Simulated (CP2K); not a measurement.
## AlP under changes of volume

One of the cells (15.173 Å³/atom); the others are scaled copies at fixed shape and fractional positions:

```
CELL_PARAMETERS angstrom
3.11911 0.00000 0.00000
0.00000 3.11911 0.00000
0.00000 0.00000 3.11911
ATOMIC_POSITIONS crystal
Al 0.00000 0.00000 0.00000
P 0.50000 0.50000 0.50000
```

The cell was built by a generator and needn't be a form met in nature.

```yaml
Program: CP2K 2026.2
Functional: LDA
Potentials_or_basis: GTH_POTENTIALS Al GTH-PADE-q3, P GTH-PADE-q5; TZVP-MOLOPT-PBE-GTH basis
Density_cutoff: 6123 eV
k_mesh: 9 × 9 × 9
Occupations: fermi-dirac, width 0.1 eV
Spin: no spin polarisation
```

```csv
volume (Å³/atom),energy over the lowest point (meV/atom),pressure (GPa)
14.262,?,?
14.566,0.00,-0.6
14.869,3.15,-2.5
15.173,9.72,-4.3
15.476,19.37,-5.8
15.780,31.73,-7.2
16.083,46.58,-8.5
```

**Question.** What does the run at 14.262 Å³/atom give?

**Answer.** Energy over the lowest point 0.71 meV/atom; pressure 1.6 GPa.

Worked out: A Birch-Murnaghan fit of order 3 (a polynomial in V^(-2/3)) to the other rows has its minimum at 14.46 Å³/atom, just outside them, with B0 = V·E''(V) = 99 GPa and B' = 4.2. It gives 0.65 meV/atom at 14.262 Å³/atom, against the run's 0.71, and -dE/dV = 1.4 GPa, against 1.6.

Energies are extrapolated to zero smearing.

Caveats: the basis of atomic orbitals isn't converged, which shifts pressures, moduli and gaps.

Cost: 7 timed runs behind this (LDA single point; inputs of 2 atoms) took 19 to 36 s of wall time each (median 22 s), on one thread of Arm Neoverse V1. Launch command: `OMP_NUM_THREADS=1 cp2k.psmp -i alp_eos.inp -o alp_eos.out`. The hosts were shared, so the times are rough.
